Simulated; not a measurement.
input.yaml

```yaml
crystal:
  lattice:
    - [-2.5897358194, 2.5897358194, 1.4139957574]
    - [2.5897358194, -2.5897358194, 1.4139957574]
    - [2.5897358194, 2.5897358194, -1.4139957574]
  atoms:
    - { symbol: Ta, position: [0.0, 0.0, 0.0] }
    - { symbol: Ta, position: [0.75, 0.25, 0.5] }
hamiltonian:
  xc: pbesol
  pseudopotentials:
    kind: paw
    paw:
      Ta: "pseudopotentials/Ta.paw"
basis:
  ecutwfc: 420
  fft_grid_basis: typed
kpoints:
  mp_grid: { grid: [13, 13, 9], shift: [0, 0, 0] }
magnetization:
  spin_polarized: false
scf:
  occupations: { method: fermi_dirac, width: 0.1 }
relax:
  max_steps: 60
  f_tol: 0.01
  cell: {}
```

Terminal output

```
Warning: the record states the generating functional pbe (its physics header spells it `PBE`), which answers neither for hamiltonian.xc's functional nor for the pbesol family's — results may be inconsistent (PPs are generated against a specific XC)
Warning: crystal.symmetry: narrowed to the stabiliser of the k-point mesh — unitary ops 16 → 4; excluded 12 operations that carry a point of the 13×13×9 mesh (shift [0, 0, 0]) off the mesh (the run samples exactly the mesh kpoints.mp_grid names, as under crystal.symmetry.detect: false, and its converged state has the mesh's symmetry, not the crystal's; ε∞, the Born charges and the force constants of a linear response (`dielectric:` by the response, `phonons.method: dfpt`) are averaged over those of the crystal's operations that the state keeps within a tolerance, where `mesh_tensors`, `unaveraged_element` or `gamma_mean_max_change_ev_ang2` stands beside them; a row that `dielectric.field_direction` solves alone is averaged likewise, with nothing beside; a Γ-centred mesh of equal divisions is mapped onto itself by every operation and keeps the whole group, as does a half-shifted one under kpoints.further_shifts: images)
Engine: dft, x86_64-unknown-linux-gnu
Pseudopotentials: kind: paw
Pseudopotential: Ta, paw, valence charge 13, recommended cutoff 420 eV (normal) 
Functional definition: PBEsol
  exchange = pbesol_x
  correlation = pbesol_c
Crystal: 2 atoms, lattice volume = 37.933 Å³
Basis set: ecut = 420 eV, 749 PW (Γ), exchange–correlation on 54×54×54 points (8 copies of the dense FFT grid, shifted against one another)
Bands: 17, of which v1, the nominal top of the filled ones, is band 13 counted from 1 (12 counted from 0)
Symmetry: 4 space group operations
k-points: 413 of 1521
Non-local potential: Ta, projectors of the file, l = 0: 3, l = 1: 2, l = 2: 2, l = 3: 1
PAW form: soft (Blöchl's): semilocal exchange-correlation on the pseudo side does not see the compensation charge
PAW frozen core: Ta, regenerated for the run's functional, and the local potential with it (the file was generated under x = pbe(κ = 0.804, μ = 0.2195149727645171), c = pbe(β = 0.06672455060314922))
PAW one-centre angular grid: Ta, 590 points (default); XC on 64 Gauss nodes
Initial density: superposition of atomic densities (neutral atoms: chi_scale 0, normalization atom), corrected by the library's trained network
Initial wavefunctions: pseudopotential atomic-orbital guess
Functional: x = pbesol(κ = 0.804, μ = 0.12345679012345678), c = pbesol(β = 0.046)
SCF iter   1: F=—  HF=-19611.448449 eV  |F-HF|=—  |Δ(HF+E_count)|=         —  Δρ=6.67e-3  dr2=7.69e-3  ethr=1.77e-3  ⟨swp⟩=5.3  Hψ=31712  notcnv=0
SCF iter   2: F=—  HF=-19611.447655 eV  |F-HF|=—  |Δ(HF+E_count)|=   7.94e-4  Δρ=3.92e-3  dr2=3.01e-3  ethr=2.96e-5  ⟨swp⟩=1.4  Hψ=10998  notcnv=0
SCF iter   3: F=—  HF=-19611.447023 eV  |F-HF|=—  |Δ(HF+E_count)|=   6.32e-4  Δρ=3.75e-4  dr2=2.68e-5  ethr=1.16e-5  ⟨swp⟩=2.1  Hψ=8452  notcnv=0
SCF iter   4: F=—  HF=-19611.447019 eV  |F-HF|=—  |Δ(HF+E_count)|=   3.98e-6  Δρ=8.36e-5  dr2=2.26e-6  ethr=1.03e-7  ⟨swp⟩=2.3  Hψ=10753  notcnv=0
iter 5 did not close the SCF: its close was put off for the readings that it lacked (scf_convergence_deferred on its scf_iter line)
SCF iter   5: F=-19611.447018 eV  HF=-19611.447018 eV  |F-HF|=1.39e-8  |Δ(HF+E_count)|=   4.68e-7  Δρ=2.08e-5  dr2=6.17e-8  ethr=8.69e-9  ⟨swp⟩=2.2  Hψ=9279  notcnv=0
SCF iter   6: F=-19611.447018 eV  HF=-19611.447018 eV  |F-HF|=6.22e-10  |Δ(HF+E_count)|=   8.42e-9  Δρ=3.29e-6  dr2=1.78e-9  ethr=2.37e-10  ⟨swp⟩=2.3  Hψ=24547  notcnv=0
SCF 1 converged in 6 iterations: F = -19611.447018 eV  dr2 = 1.78e-9
relax step   1: F+E_penalty+E_count = -19611.44701841 eV  Δ(F+E_penalty+E_count) = +0.000e0 eV  max|allowed force component| = 5.338e-4 eV/Å  Δτ_max = 0.0000 Å  P = -0.204 GPa  Ω = 37.933 Å³  (6 SCF iters, dr2 threshold 1.00e-7 eV, accepted)
...
iter 1 solved again at ethr=1.08e-7 eV; its pass at ethr=3.10e-3 eV (dr2=2.80e-5 eV) is discarded
SCF iter   1: F=—  HF=-19612.742752 eV  |F-HF|=—  |Δ(HF+E_count)|=         —  Δρ=1.50e-4  dr2=1.88e-7  ethr=1.08e-7  ⟨swp⟩=3.0  Hψ=48348  notcnv=0
SCF iter   2: F=—  HF=-19612.742751 eV  |F-HF|=—  |Δ(HF+E_count)|=   9.49e-7  Δρ=7.48e-5  dr2=4.67e-8  ethr=7.24e-10  ⟨swp⟩=2.4  Hψ=10215  notcnv=0
SCF iter   3: F=—  HF=-19612.742751 eV  |F-HF|=—  |Δ(HF+E_count)|=   1.70e-7  Δρ=4.91e-7  dr2=6.91e-11  ethr=1.79e-10  ⟨swp⟩=1.0  Hψ=7021  notcnv=0
SCF iter   4: F=—  HF=-19612.742751 eV  |F-HF|=—  |Δ(HF+E_count)|=  1.46e-11  Δρ=2.41e-7  dr2=8.24e-11  ethr=1.00e-12  ⟨swp⟩=2.5  Hψ=11527  notcnv=0
iter 5 did not close the SCF: its close was put off for the readings that it lacked (scf_convergence_deferred on its scf_iter line)
SCF iter   5: F=-19612.742751 eV  HF=-19612.742751 eV  |F-HF|=1.09e-11  |Δ(HF+E_count)|=  2.18e-11  Δρ=8.99e-8  dr2=9.07e-12  ethr=1.00e-12  ⟨swp⟩=2.0  Hψ=9043  notcnv=0
SCF iter   6: F=-19612.742751 eV  HF=-19612.742751 eV  |F-HF|=3.64e-12  |Δ(HF+E_count)|=  3.64e-12  Δρ=1.58e-8  dr2=1.74e-13  ethr=1.00e-12  ⟨swp⟩=4.2  Hψ=28793  notcnv=0
SCF 19 converged in 6 iterations: F = -19612.742751 eV  dr2 = 1.74e-13
relax step  19: F+E_penalty+E_count = -19612.74275052 eV  Δ(F+E_penalty+E_count) = -8.787e-5 eV  max|allowed force component| = 8.429e-4 eV/Å  Δτ_max = 0.0000 Å  P = -0.005 GPa  Ω = 36.074 Å³  stress off target by 2.79e-2 GPa  SCF on the basis re-selected at this cell (its energy is not comparable with the rows above)  (6 SCF iters)
basis re-selected at this cell: Δ(F+E_penalty+E_count) = -8.787e-5 eV, ΔP = +0.003 GPa vs the last step (what re-selecting the basis moved, of the pressure what is left beyond the Pulay correction that the steps carried, after the strain that the cell walked since its last selection, with what the two solves' SCF thresholds leave and, on support functions, any second-order correction that the steps lacked; it is no measure of the basis error at this ecutwfc). This SCF's stress stands 2.79e-2 GPa from its target on what of the cell is left free (relax.cell.stress_tol is 5.00e-2 GPa) and its largest allowed force component is 8.43e-4 eV/Å (relax.f_tol is 1.00e-2 eV/Å): within both
SCF converged after 6 iterations
Free energy (F): -19612.742751 eV
Harris-Foulkes:  -19612.742751 eV  (|F-HF|=3.64e-12)
Internal energy: -19612.669047 eV  (E = F + TS)
E sigma→0 (E₀):  -19612.705899 eV
Entropy (-TS):   -0.073704 eV (-36.852 meV/atom)
Fermi energy:    18.667854 eV
--- Per-component energies (eV) ---
  E_band       = -211.107479
  E_kinetic    = 732.592987
  E_local      = -1108.726618  (includes V_loc(G=0)·N_el)
  E_nonlocal   = 35.241867
  E_hartree    = 383.840611
  E_xc         = -433.924422
  E_vxc        = -407.562933  (∫ρ·V_xc dr)
  E_paw        = -16545.127164  (= ΣΔE_a)
  E_vpaw       = -230.334281  (= ΣTr[D̂ρ^β])
  E_aug_tail   = 0.000274  (compensation charges beyond the density's cutoff)
  E_ewald      = -2676.993875
  E_core_change = 0.427293  (= ΣΔE_core)
  E_smearing   = -0.073704  (= −TS)
  E_closure    = 0.000000  (closes the sum)
  Σ components = -19612.742751   (vs F -19612.742751, Δ=0.00e0)
--- Forces (eV/Å), atoms counted from 1 ---
  atom   1  Ta     0.00084287    -0.00084287     0.00000000
  atom   2  Ta    -0.00084287     0.00084287    -0.00000000
  max |Σ_I F_I| component: 0.00e0 eV/Å
--- Stress (GPa, compression-positive) ---
       -0.003150      -0.018919      -0.007543
       -0.018919      -0.003150      -0.007543
       -0.007543      -0.007543      -0.008309
  P = ⅓ Tr σ = -0.0049 GPa (-0.049 kbar)
--- Relaxed structure (17 steps of the walk, 17 accepted, 2 SCFs on fresh bases) ---
  F+E_penalty+E_count = -19612.74275052 eV   max|allowed force component| = 8.429e-4 eV/Å   (the final SCF, on the basis selected at the relaxed cell)
  cell:  # Å, volume = 36.0739 Å³
    - [-3.473539552287496, 3.4744531054306376, 1.4210195290678387]
    - [3.4744531054306376, -3.473539552287496, 1.4210195290678387]
    - [1.8263955396309457, 1.8263955396309457, -1.4193463548130099]
  atoms:
    - { symbol: Ta, position: [-2.7055450221010976e-5, 2.7055450221010935e-5, -3.3881305082108255e-20] }
    - { symbol: Ta, position: [0.7500270554502211, 0.24997294454977897, 0.5] }
```

Time and hardware: the PBEsol relaxation behind this (2 atoms in its input) took 2.9 min of wall time on 2 threads of Intel Xeon Platinum 8259CL (Skylake/Cascade Lake). The host was shared, and the program was a development build.
